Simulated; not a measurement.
Level: r2SCAN, no spin polarisation; 500 eV; 5×5×5 Γ-centred mesh; fermi-dirac occupations (width 0.1 eV); the program, fixed geometry.

Computed maps in the lattice plane spanned by b (left to right, 5.75 Å, 17 points from zero) and c (bottom to top, 5.73 Å, 17 points from zero), 90° apart, at height 0.996 along a. The fields are smooth PAW ones with compensation charges, not the true ones near nuclei.

Valence density. Digits on a logarithmic scale: 0 up to 0.03 e/Å³, each further digit a factor of 1.6, 9 from 1.3 e/Å³ up:
```
55799997678877665
44689976679986544
45566655678876433
56666544566766433
67776543456666545
68987643345678655
78987654456999966
67787766667999986
56677787767999985
44567899777999965
33456899766677654
43346787654556665
54456676543456776
65556765433467887
76689976444567998
76799997555677888
66899997666777777
```

ELF. Ten even steps from '0' (0.06) to '9' (0.98):
```
31148821665456654
01001212665455310
13420012566555200
36775211356665200
67777410146653113
77776510022111114
77777632221245204
67777644531499502
45677655651399611
12355545661154211
00034545663110011
20025666652113565
52025776520147877
74111244300157777
75012111210257767
73048831233467777
62169941465567776
```

Task: The cell is CoAsSe. Which atoms lie within 0.2 Å of this plane, and where (fractions of b and c)?

Result: Co at (0.26, 0.00), Co at (0.74, 0.50). The whole cell:
```yaml
crystal:
  lattice:
    - [5.75477, 0.00000, 0.00000]
    - [0.00000, 5.74963, 0.00000]
    - [0.00000, 0.00000, 5.72904]
  atoms:
    - { symbol: Co, position: [0.99550, 0.25960, 0.00000] }
    - { symbol: Co, position: [0.00450, 0.74040, 0.50000] }
    - { symbol: Co, position: [0.50450, 0.25960, 0.50000] }
    - { symbol: Co, position: [0.49550, 0.74040, 0.00000] }
    - { symbol: As, position: [0.38450, 0.63140, 0.38090] }
    - { symbol: As, position: [0.61550, 0.36860, 0.88090] }
    - { symbol: As, position: [0.11550, 0.63140, 0.88090] }
    - { symbol: As, position: [0.88450, 0.36860, 0.38090] }
    - { symbol: Se, position: [0.61950, 0.86940, 0.61680] }
    - { symbol: Se, position: [0.38050, 0.13060, 0.11680] }
    - { symbol: Se, position: [0.88050, 0.86940, 0.11680] }
    - { symbol: Se, position: [0.11950, 0.13060, 0.61680] }
```

Origin: a known structure type with other elements, at an estimated volume, so it need not be a known compound. Caveats: no spin polarisation, so a magnetic state may lie lower.

Cost: the run behind this (12 atoms in its input) took 8 min (wall time) on one thread (processor not recorded). The program was a development build.
